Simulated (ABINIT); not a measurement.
# Al2Cl (Fm-3m) in ABINIT: notebook, part 2 of 2

ABINIT 10.8.3 (patched build).

### Step 3. Optical spectrum, PBEsol

run.abi

```
# Datasets
ndtset 3

# Pseudopotentials
pp_dirpath "./"
pseudos "Al.upf, Cl.upf"

# Structure
structure "poscar:POSCAR"
natom 3

# Plane-wave basis
ecut 29.0

# k points
ngkpt 6 6 6
nshiftk 4
shiftk
     0.5000000000     0.5000000000     0.5000000000
     0.5000000000     0.0000000000     0.0000000000
     0.0000000000     0.5000000000     0.0000000000
     0.0000000000     0.0000000000     0.5000000000
istwfk *1

# Exchange and correlation
ixc -116133

# Bands and occupations
occopt 3
tsmear 0.05 eV

# SCF cycle
nstep 80

# Output
iomode 3
prteig 0
prtebands 0

# Dataset 1: ground state
nband1 11
tolvrs1 1.0e-12
prtden1 1
prtwf1 0
kptopt1 1

# Dataset 2: empty bands at fixed density
iscf2 -3
getden2 1
nband2 18
nbdbuf2 4
tolwfr2 1.0e-12
nstep2 120
prtden2 0
kptopt2 1

# Dataset 3: wave functions and velocity matrix elements in the full zone
optdriver3 8
wfk_task3 "wfk_optics_fullbz"
getwfk3 2
nband3 14
kptopt3 1
prtevk3 1
inclvkb3 2
```

POSCAR

```
Al2Cl
1.0
    0.0000000000      2.9626210600      2.9626210600
    2.9626210600      0.0000000000      2.9626210600
    2.9626210600      2.9626210600      0.0000000000
Al Cl
2 1
Direct
    0.2500000000      0.2500000000      0.2500000000  Al
    0.7500000000      0.7500000000      0.7500000000  Al
    0.0000000000      0.0000000000      0.0000000000  Cl
```

optic.abi

```
&FILES
 ddkfile_1 = 'runo_DS3_1_EVK.nc',
 ddkfile_2 = 'runo_DS3_2_EVK.nc',
 ddkfile_3 = 'runo_DS3_3_EVK.nc',
 wfkfile = 'runo_DS3_WFK.nc'
/
&PARAMETERS
 broadening = 0.005512,
 domega = 0.002,
 maxomega = 0.8,
 scissor = 0.000000,
 tolerance = 0.002
/
&COMPUTATIONS
 num_lin_comp = 1,
 lin_comp = 11,
 num_nonlin_comp = 0
/
```

Potentials or basis: PseudoDojo NC SR PBEsol v0.4.1 standard.

Started as:

```sh
> abinit run.abi > log 2>&1
> optic optic.abi > optic.log 2>&1
```

run.abo:

```text
.Version 10.8.3 of ABINIT
 DATASET    1 : space group Fm -3 m (#225); Bravais cF (face-center cubic)
================================================================================
 Values of the parameters that define the memory need for DATASET  1.
     intxc =       0    ionmov =       0      iscf =       7    lmnmax =       6
     lnmax =       6     mgfft =      40  mpssoang =       3    mqgrid =    3001
     natom =       3  nloc_mem =       1    nspden =       1   nspinor =       1
    nsppol =       1      nsym =      48    n1xccc =    2501    ntypat =       2
    occopt =       3   xclevel =       2
       mpw =        2667          nfft =       64000          nkpt =          28
================================================================================
================================================================================
[... 13 lines left out ...]
 DATASET    3 : space group Fm -3 m (#225); Bravais cF (face-center cubic)
================================================================================
 Values of the parameters that define the memory need for DATASET  3.
     intxc =       0    ionmov =       0      iscf =       7    lmnmax =       6
     lnmax =       6     mgfft =      40  mpssoang =       3    mqgrid =    3001
     natom =       3  nloc_mem =       1    nspden =       1   nspinor =       1
    nsppol =       1      nsym =      48    n1xccc =    2501    ntypat =       2
    occopt =       3   xclevel =       2
       mpw =        2667          nfft =       64000          nkpt =          28
================================================================================
================================================================================

--------------------------------------------------------------------------------
------------- Echo of variables that govern the present computation ------------
--------------------------------------------------------------------------------
 -outvars: echo values of preprocessed input variables --------
            acell      1.0000000000E+00  1.0000000000E+00  1.0000000000E+00 Bohr
              amu      2.69815390E+01  3.54527000E+01
             ecut      2.90000000E+01 Hartree
           getden1          0
           getden2          1
           getden3          0
           getwfk1          0
           getwfk2          0
           getwfk3          2
             iscf1          7
             iscf2         -3
             iscf3          7
              ixc     -116133
[... 351 lines left out ...]
band_energy         :  6.12148992132514E-02
Ewald energy        : -1.76011693280463E+01
psp_core            :  3.82467770254908E-01
xc_dc               : -3.74198014650416E+00
internal            : -2.08994668050823E+01
'-kT*entropy'       : -5.58235061557144E-04
total_energy_dc     : -2.09000250401439E+01
...

================================================================================
== DATASET  3 ==================================================================

--- !DatasetInfo
iteration_state: {dtset: 3, }
dimensions: {natom: 3, nkpt: 28, mband: 14, nsppol: 1, nspinor: 1, nspden: 1, mpw: 2667, }
cutoff_energies: {ecut:  29.0, pawecutdg:  -1.0, }
electrons: {nelect:   1.30000000E+01, charge:   0.00000000E+00, occopt:   3.00000000E+00, tsmear:   1.83746611E-03, }
meta: {optdriver: 8, wfk_task: 7, }
...

 mkfilename : getwfk/=0, take file _WFK from output of DATASET   2.

--------------------------------------------------------------------------------

 Computation of velocity matrix elements (DDK)

 Parameters extracted from the Abinit header:
    ecut:     29.0
    nkpt:    864
    mband:   18
    nsppol:  1
    nspinor: 1
    useylm:  0
    inclvkb: 2
    bmin: 1, bmax: 18
    Computing diagonal and off-diagonal matrix elements
    Between band index bmin: 1, bmax: 18

== END DATASET(S) ==============================================================
================================================================================

 -outvars: echo values of variables after computation  --------
            acell      1.0000000000E+00  1.0000000000E+00  1.0000000000E+00 Bohr
           etotal1    -2.0900025040E+01
           etotal2    -2.0900025040E+01
           etotal3     0.0000000000E+00
            fcart1    -0.0000000000E+00 -0.0000000000E+00 -0.0000000000E+00
                      -0.0000000000E+00 -0.0000000000E+00 -0.0000000000E+00
                      -0.0000000000E+00 -0.0000000000E+00 -0.0000000000E+00
            fcart3     0.0000000000E+00  0.0000000000E+00  0.0000000000E+00
                       0.0000000000E+00  0.0000000000E+00  0.0000000000E+00
                       0.0000000000E+00  0.0000000000E+00  0.0000000000E+00
            rprim      0.0000000000E+00  5.5985424182E+00  5.5985424182E+00
                       5.5985424182E+00  0.0000000000E+00  5.5985424182E+00
                       5.5985424182E+00  5.5985424182E+00  0.0000000000E+00
           strten1    -5.8121727313E-04 -5.8121727313E-04 -5.8121727313E-04
                       0.0000000000E+00  0.0000000000E+00  0.0000000000E+00
           strten3     0.0000000000E+00  0.0000000000E+00  0.0000000000E+00
                       0.0000000000E+00  0.0000000000E+00  0.0000000000E+00
           xangst      1.4813105300E+00  1.4813105300E+00  1.4813105300E+00
                       4.4439315900E+00  4.4439315900E+00  4.4439315900E+00
                       0.0000000000E+00  0.0000000000E+00  0.0000000000E+00
             xred      2.5000000000E-01  2.5000000000E-01  2.5000000000E-01
                       7.5000000000E-01  7.5000000000E-01  7.5000000000E-01
                       0.0000000000E+00  0.0000000000E+00  0.0000000000E+00
 Calculation completed.
```

It took 1.8 min on 1 thread of Arm Neoverse V1, shared host; peak memory 0.74 GiB.

What came out:

| Quantity | Value |
| --- | --- |
| Free energy | -568.7187 eV |
| Pressure | 17.1 GPa |

Dielectric function (mean over the directions given):
| energy (eV) | real part | imaginary part |
| --- | --- | --- |
| 0.33 | 52.19 | 43.58 |
| 0.76 | 29.62 | 16.27 |
| 1.31 | 20.04 | 39.39 |
| 1.74 | 8.20 | 35.73 |
| 2.29 | -5.26 | 25.04 |
| 2.83 | -3.08 | 17.56 |
| 3.27 | -6.46 | 15.06 |
| 3.81 | -5.71 | 10.37 |
| 4.25 | -6.29 | 7.57 |
| 4.79 | -4.32 | 6.02 |
| 5.33 | -4.21 | 3.73 |
| 5.77 | -3.07 | 2.29 |
| 6.31 | -0.16 | 2.09 |
| 6.75 | 0.46 | 3.46 |
| 7.29 | -1.28 | 5.05 |
| 7.84 | -2.02 | 3.50 |
| 8.27 | -1.75 | 2.67 |
| 8.82 | -1.50 | 2.88 |
| 9.36 | -1.52 | 2.34 |
| 9.80 | -1.59 | 2.05 |
| 10.34 | -1.36 | 1.41 |
| 10.78 | -1.26 | 1.45 |
| 11.32 | -1.28 | 1.07 |
| 11.86 | -1.00 | 1.09 |
| 12.30 | -0.79 | 0.67 |
| 12.84 | -0.62 | 0.74 |
| 13.28 | -0.54 | 0.58 |
| 13.82 | -0.36 | 0.60 |
| 14.37 | -0.26 | 0.53 |
| 14.80 | -0.22 | 0.54 |
| 15.35 | -0.04 | 0.45 |
| 15.89 | -0.08 | 0.63 |
| 16.33 | -0.18 | 0.51 |
| 16.87 | -0.14 | 0.40 |
| 17.31 | -0.15 | 0.36 |
| 17.85 | 0.01 | 0.28 |
| 18.39 | 0.02 | 0.22 |
| 18.83 | 0.13 | 0.18 |
| 19.38 | 0.15 | 0.18 |
| 19.92 | 0.18 | 0.16 |

Caveat: the intraband (Drude) term is left out; spectra need much finer meshes, so this one isn't converged; independent-particle spectra lack excitons; so large a pressure means that the cell lies far from this level's equilibrium, or that cutoff or potentials fall short.
